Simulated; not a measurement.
input.yaml

```yaml
crystal:
  lattice:
    - [-1.5546622278, 1.5546622278, 1.5546622278]
    - [1.5546622278, -1.5546622278, 1.5546622278]
    - [1.5546622278, 1.5546622278, -1.5546622278]
  atoms:
    - { symbol: Rh, position: [0.0, 0.0, 0.0] }
hamiltonian:
  xc: pbesol
  pseudopotentials:
    kind: paw
    paw:
      Rh: "pseudopotentials/Rh.paw"
basis:
  ecutwfc: 420
  fft_grid_basis: typed
kpoints:
  mp_grid: { grid: [16, 16, 16], shift: [0, 0, 0] }
magnetization:
  spin_polarized: false
scf:
  occupations: { method: fermi_dirac, width: 0.1 }
  lower_state_search: "off"
output:
  stress: true
```

Terminal output

```
Warning: the record states the generating functional pbe (its physics header spells it `PBE`), which answers neither for hamiltonian.xc's functional nor for the pbesol family's — results may be inconsistent (PPs are generated against a specific XC)
Engine: dft, x86_64-unknown-linux-gnu
Pseudopotentials: kind: paw
Pseudopotential: Rh, paw, valence charge 17, recommended cutoff 420 eV (normal) 
Functional definition: PBEsol
  exchange = pbesol_x
  correlation = pbesol_c
Crystal: 1 atoms, lattice volume = 15.030 Å³
Basis set: ecut = 420 eV, 321 PW (Γ)
Bands: 13, of which v1, the nominal top of the filled ones, is band 9 counted from 1 (8 counted from 0)
Symmetry: 48 space group operations
Space group: Im-3m (ITA 229), of the structure as read, at distance tolerance 2.5e-5 Å
k-points: 145 of 4096
Non-local potential: Rh, projectors of the file, l = 0: 3, l = 1: 2, l = 2: 2, l = 3: 1
PAW form: soft (Blöchl's): semilocal exchange-correlation on the pseudo side does not see the compensation charge
PAW frozen core: Rh, regenerated for the run's functional, and the local potential with it (the file was generated under x = pbe(κ = 0.804, μ = 0.2195149727645171), c = pbe(β = 0.06672455060314922))
PAW one-centre angular grid: Rh, 590 points (default); XC on 64 Gauss nodes
Initial density: superposition of atomic densities (neutral atoms: chi_scale 0, normalization atom), corrected by the library's trained network
Initial wavefunctions: pseudopotential atomic-orbital guess
Functional: x = pbesol(κ = 0.804, μ = 0.12345679012345678), c = pbesol(β = 0.046)
SCF iter   1: F=—  HF=-6338.335563 eV  |F-HF|=—  |Δ(HF+E_count)|=         —  Δρ=1.28e-2  dr2=1.42e-2  ethr=1.77e-3  ⟨swp⟩=4.9  Hψ=10270  notcnv=0
SCF iter   2: F=—  HF=-6338.331953 eV  |F-HF|=—  |Δ(HF+E_count)|=   3.61e-3  Δρ=5.12e-3  dr2=1.89e-3  ethr=8.36e-5  ⟨swp⟩=2.4  Hψ=4107  notcnv=0
SCF iter   3: F=—  HF=-6338.331395 eV  |F-HF|=—  |Δ(HF+E_count)|=   5.58e-4  Δρ=2.43e-3  dr2=1.53e-4  ethr=1.11e-5  ⟨swp⟩=2.4  Hψ=2748  notcnv=0
SCF iter   4: F=—  HF=-6338.331335 eV  |F-HF|=—  |Δ(HF+E_count)|=   5.98e-5  Δρ=1.52e-4  dr2=8.55e-7  ethr=8.98e-7  ⟨swp⟩=1.0  Hψ=1891  notcnv=0
SCF iter   5: F=—  HF=-6338.331335 eV  |F-HF|=—  |Δ(HF+E_count)|=   2.17e-8  Δρ=2.40e-5  dr2=4.53e-8  ethr=5.03e-9  ⟨swp⟩=2.0  Hψ=3142  notcnv=0
SCF iter   6: F=-6338.331335 eV  HF=-6338.331335 eV  |F-HF|=2.16e-10  |Δ(HF+E_count)|=   5.50e-9  Δρ=3.43e-6  dr2=5.59e-10  ethr=2.67e-10  ⟨swp⟩=2.4  Hψ=6021  notcnv=0
SCF 1 converged in 6 iterations: F = -6338.331335 eV  dr2 = 5.59e-10
SCF converged after 6 iterations
Free energy (F): -6338.331335 eV
Harris-Foulkes:  -6338.331335 eV  (|F-HF|=2.16e-10)
Internal energy: -6338.249627 eV  (E = F + TS)
E sigma→0 (E₀):  -6338.290481 eV
Entropy (-TS):   -0.081708 eV (-81.708 meV/atom)
Fermi energy:    19.656143 eV
--- Per-component energies (eV) ---
  E_band       = -121.695742
  E_kinetic    = 571.212608
  E_local      = -1674.884290  (includes V_loc(G=0)·N_el)
  E_nonlocal   = 357.639310
  E_hartree    = 586.426655
  E_xc         = -219.298881
  E_vxc        = -276.207749  (∫ρ·V_xc dr)
  E_paw        = -3524.260099  (= ΣΔE_a)
  E_vpaw       = -272.310811  (= ΣTr[D̂ρ^β])
  E_aug_tail   = 0.000840  (compensation charges beyond the density's cutoff)
  E_ewald      = -2435.361969
  E_core_change = 0.276200  (= ΣΔE_core)
  E_smearing   = -0.081708  (= −TS)
  E_closure    = 0.000000  (closes the sum)
  Σ components = -6338.331335   (vs F -6338.331335, Δ=0.00e0)
--- Stress (GPa, compression-positive) ---
      -16.870268       0.000000       0.000000
        0.000000     -16.870268       0.000000
        0.000000       0.000000     -16.870268
  P = ⅓ Tr σ = -16.8703 GPa (-168.703 kbar)
```

Run time: the PBEsol equation of state behind this needed 0.55 s of wall time on 2 threads (processor not recorded). The program was a development build.
